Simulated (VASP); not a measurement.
# From VASP inputs to the unnamed code: BeSe (strained zincblende)

INCAR

```
LCHARG = .FALSE.
SIGMA = 0.02
IBRION = -1
EDIFF = 1E-7
NBANDS = 11
LREAL = .FALSE.
ISIF = 2
LWAVE = .FALSE.
PREC = Accurate
ENCUT = 520
NELM = 120
ISMEAR = -1
NSW = 0
GGA = PE
LASPH = .TRUE.
```

KPOINTS

```
KPOINTS created by Atomic Simulation Environment
0
Gamma
8 8 8
0 0 0
```

KPOINTS_OPT

```
special points
6
Reciprocal
0.0000000000 0.0000000000 0.0000000000 1
-0.5000000000 -0.5000000000 0.0000000000 1
-0.3750000000 -0.3750000000 0.2500000000 1
-0.3750000000 0.0000000000 0.3750000000 1
0.0000000000 0.0000000000 0.5000000000 1
-0.5000000000 -0.2500000000 0.2500000000 1
```

POSCAR

```
Be Se
 1.0000000000000000
     0.0000000000000000    2.5810353736999998    2.5810353736999998
     2.6455612580999999    0.0000000000000000    2.5810353736999998
     2.6455612580999999    2.5810353736999998    0.0000000000000000
 Be  Se
   1   1
Cartesian
  0.0000000000000000  0.0000000000000000  0.0000000000000000
  1.3227806290499999  1.2905176868499999  1.2905176868499999
```

VASP ran with the recommended PBE PAW datasets (8 valence electrons in the cell).

Task: Write an unnamed-code input for this cell and level of theory.

Result: 

```yaml
crystal:
  lattice:
    - [0.0, 2.5810353737, 2.5810353737]
    - [2.6455612581, 0.0, 2.5810353737]
    - [2.6455612581, 2.5810353737, 0.0]
  atoms:
    - { symbol: Be, position: [0.0, 0.0, 0.0] }
    - { symbol: Se, position: [0.25, 0.25, 0.25] }
kpoints:
  mp_grid: { grid: [8, 8, 8] }
  band_path:
    path:
      - [0.0, 0.0, 0.0]
      - [-0.5, -0.5, 0.0]
      - [-0.375, -0.375, 0.25]
      - [-0.375, 0.0, 0.375]
      - [0.0, 0.0, 0.5]
      - [-0.5, -0.25, 0.25]
    npoints: 1
hamiltonian:
  xc: pbe
scf:
  occupations: { method: fermi_dirac, width: 0.02 }
  n_extra_bands: 4
output:
  forces: true
  stress: true
  eigenvalues: true
```

Other inputs would serve too.

```json
{"": "gap between bands v and c", "VASP": "2.60 eV", "unnamed code": "2.61 eV"}
{"": "least direct gap", "VASP": "4.06 eV", "unnamed code": "4.06 eV"}
{"": "pressure", "VASP": "-1.0 GPa", "unnamed code": "-1.1 GPa"}
```

Datasets and cutoffs are each program's own. VASP's cell holds 8 valence electrons and the unnamed code's 18. The unnamed code's stress includes a Pulay correction; VASP's doesn't.

Cost: the PBE single point behind this (2 atoms in its input) needed 9.3 s (wall time) on one MPI rank of Intel Xeon 6975P-C. The command was `mpirun -np 1 vasp_std`. The host was shared with other jobs, which can slow a run.
